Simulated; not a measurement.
SnS (rocksalt) at its r2SCAN geometry, run at 4 levels of theory. All values are calculated for a non-magnetic cell, which may be hypothetical.

The LDA input:
```yaml
crystal:
  lattice:
    - [0.0, 2.9035646081, 2.9035646081]
    - [2.9035646081, 0.0, 2.9035646081]
    - [2.9035646081, 2.9035646081, 0.0]
  atoms:
    - { symbol: Sn, position: [0.0, 0.0, 0.0] }
    - { symbol: S, position: [0.5, 0.5, 0.5] }
kpoints:
  mp_grid: { grid: [8, 8, 8] }
  band_path:
    path:
      - [0.0, 0.0, 0.0]
      - [0.5, 0.0, 0.5]
      - [0.625, 0.25, 0.625]
      - [0.375, 0.375, 0.75]
      - [0.5, 0.5, 0.5]
      - [0.5, 0.25, 0.75]
      - [-0.062419, -0.031331, 0.468831]
      - [0.5, 0.475, 0.525]
    npoints: 1
hamiltonian:
  xc: lda
scf:
  occupations: { method: fixed }
  n_extra_bands: 4
output:
  forces: true
  stress: true
  eigenvalues: true
```

Main results, then, where recorded, the levels near the gap in eV from the Fermi energy (columns number the bands from 0), one row a point of the path (Γ, X, U, K, L, W, L–W (0.12), L–W (0.10)):
```
Crystal: 2 atoms, lattice volume = 48.958 Å³
Symmetry: 48 space group operations
Space group: Fm-3m (ITA 225)
```
```
Basis set: ecut = 420 eV, 941 PW (Γ)
k-points: 29 of 512
SCF converged after 6 iterations
Free energy (F): -6749.921390 eV
Fermi energy:    8.212408 eV
--- Stress (GPa, compression-positive) ---
       -3.560011       0.000000       0.000000
        0.000000      -3.560011       0.000000
        0.000000       0.000000      -3.560011
  P = ⅓ Tr σ = -3.5600 GPa (-35.600 kbar)
```
```tsv
band_7	band_8	band_9	band_10	band_11	band_12
-2.452	-2.452	-2.452	4.773	4.773	4.773
-5.750	-3.853	-3.853	3.054	5.423	5.423
-5.323	-3.378	-2.524	3.114	3.713	4.945
-5.323	-3.378	-2.524	3.114	3.713	4.945
-2.223	-2.223	0.000	0.660	1.449	1.449
-4.951	-4.951	-0.971	1.742	4.452	4.452
-2.439	-2.281	0.196	0.229	1.541	1.941
-2.366	-2.260	0.132	0.345	1.507	1.802
```

The LDA gap is direct at L–W (0.12 of the way from L): 0.03 eV. (So small a gap could close between the points sampled.)

PBE+SOC. Against the first input these blocks differ (the band path and keys that only write files left aside):
```yaml
hamiltonian:
  xc: pbe
scf:
  occupations: { method: fermi_dirac, width: 0.02 }
  n_extra_bands: 8
magnetization:
  noncollinear: true
  spin_orbit: true
```

```
Basis set: ecut = 420 eV, 941 PW (Γ)
k-points: 29 of 512
SCF converged after 7 iterations
Free energy (F): -6929.234256 eV
Fermi energy:    8.894596 eV
--- Stress (GPa, compression-positive) ---
        1.016572       0.000000       0.000000
        0.000000       1.016572       0.000000
        0.000000       0.000000       1.016572
  P = ⅓ Tr σ = 1.0166 GPa (10.166 kbar)
```
```tsv
band_14	band_15	band_16	band_17	band_18	band_19	band_20	band_21	band_22	band_23	band_24	band_25
-2.982	-2.982	-2.819	-2.819	-2.819	-2.819	3.987	3.987	4.786	4.786	4.786	4.786
-6.117	-6.117	-4.314	-4.314	-4.183	-4.183	2.757	2.757	4.833	4.833	5.307	5.307
-5.695	-5.695	-3.784	-3.784	-2.851	-2.851	2.775	2.775	3.420	3.420	4.644	4.644
-5.695	-5.695	-3.784	-3.784	-2.851	-2.851	2.775	2.775	3.420	3.420	4.644	4.644
-2.679	-2.679	-2.633	-2.633	-0.307	-0.307	0.352	0.352	0.997	0.997	1.358	1.358
-5.365	-5.365	-5.289	-5.289	-1.351	-1.351	1.451	1.451	4.106	4.106	4.181	4.181
-2.864	-2.864	-2.710	-2.710	-0.180	-0.180	-0.011	-0.011	1.215	1.215	1.713	1.713
-2.796	-2.796	-2.688	-2.688	-0.199	-0.199	0.062	0.062	1.164	1.164	1.594	1.594
```

PBE+SOC gives a direct gap of 0.17 eV at L–W (0.12 of the way from L). The mean pressure is +1.02 GPa (compression positive), so PBE+SOC would enlarge the cell's volume.

Problem. In the first input these blocks are replaced (the band path and keys that only write files left aside):
```yaml
hamiltonian:
  xc: r2scan
```
What comes out?

Solution.
```
Basis set: ecut = 500 eV, 1243 PW (Γ)
k-points: 29 of 512
SCF converged after 7 iterations
Free energy (F): -6945.242618 eV
Fermi energy:    8.778223 eV
--- Stress (GPa, compression-positive) ---
       -0.018223       0.000000       0.000000
        0.000000      -0.018223       0.000000
        0.000000       0.000000      -0.018223
  P = ⅓ Tr σ = -0.0182 GPa (-0.182 kbar)
```
```tsv
band_7	band_8	band_9	band_10	band_11	band_12
-3.050	-3.050	-3.050	4.869	4.869	4.869
-6.189	-4.451	-4.451	3.074	5.580	5.580
-5.905	-3.964	-2.883	3.137	3.689	5.069
-5.905	-3.964	-2.883	3.137	3.689	5.069
-2.814	-2.814	0.000	0.518	1.332	1.332
-5.533	-5.533	-1.374	1.704	4.526	4.526
-3.011	-2.870	0.058	0.181	1.425	1.853
-2.944	-2.850	0.121	0.183	1.391	1.707
```
r2SCAN gives an indirect gap of 0.060 eV, from L–W (0.10 of the way from L) to L–W (0.12 of the way from L); the least direct gap is 0.062 eV at L–W (0.10 of the way from L). (So small a gap could close between the points sampled.) Least and direct gap differ so little that the kind isn't settled. The mean stress is close to zero (-0.02 GPa).

Problem. Another run on the same cell gave
```
Basis set: ecut = 420 eV, 941 PW (Γ)
k-points: 16 of 216
hybrid outer 1: dexx = +4.603e-3 eV, tail = 4.09e-5 eV
hybrid outer 2: dexx = +2.414e-7 eV, tail = 1.72e-8 eV, Δε = 3.81e-3 eV
hybrid SCF converged: 2 outer / 10 inner (+3 warm-up)
Free energy (F): -6931.587518 eV
Fermi energy:    8.751426 eV
--- Stress (GPa, compression-positive) ---
       -0.447387       0.000000       0.000000
        0.000000      -0.447387       0.000000
        0.000000       0.000000      -0.447387
  P = ⅓ Tr σ = -0.4474 GPa (-4.474 kbar)
```
```tsv
band_7	band_8	band_9	band_10	band_11	band_12
-3.376	-3.376	-3.376	5.254	5.254	5.254
-6.711	-4.885	-4.885	3.120	5.954	5.954
-6.475	-4.363	-3.183	3.305	3.999	5.366
-6.475	-4.363	-3.183	3.305	3.999	5.366
-3.154	-3.154	0.000	0.423	1.538	1.538
-6.068	-6.068	-1.591	1.892	4.762	4.762
-3.361	-3.212	-0.021	0.192	1.634	2.040
-3.290	-3.191	0.106	0.128	1.598	1.892
```
Which level of theory gave it?

Solution. It is HSE06, judged by the exchange loop and the size of the gap (a near hybrid could fit too), on 6×6×6; the blocks that differ from the first input, but for the band path:
```yaml
kpoints:
  mp_grid: { grid: [6, 6, 6] }
hamiltonian:
  xc: hse06
```
With HSE06 the gap is 0.02 eV and direct, at L–W (0.10 of the way from L). (So small a gap could close between the points sampled.) The mean stress, -0.4 GPa, is small, and the program warns that its thresholds are loose for a hybrid's stress.

The hybrids run on coarser meshes, which limits their stresses and small splittings of levels.

Totals of different functionals, or with and without spin-orbit coupling, can't be compared.

Only the levels marked +SOC include spin-orbit coupling.

Small gaps with spin-orbit coupling can be splittings of inverted bands, not the fundamental gap; semilocal functionals often invert bands that the real crystal keeps in order.

Cost: 7 timed runs behind this (inputs of 2 atoms) took 0.8 to 59 s of wall time each (median 4.2 s), on 2 threads of Arm Neoverse V2. Of these: LDA single point, 0.8 s; PBE band structure, 1.1 s; r2SCAN single point, 2.2 s; PBE relaxation, 4.2 s; r2SCAN relaxation, 6.6 s; HSE06 single point, 59 s. Launch command: `dft run input.yaml --threads 2 --pin off --max-ram 2211MiB --backend cpu --events-out ev --progress --plain --runs-dir out`. The times give a sense of scale, and aren't a controlled comparison. The hosts were shared, and the program was a development build.
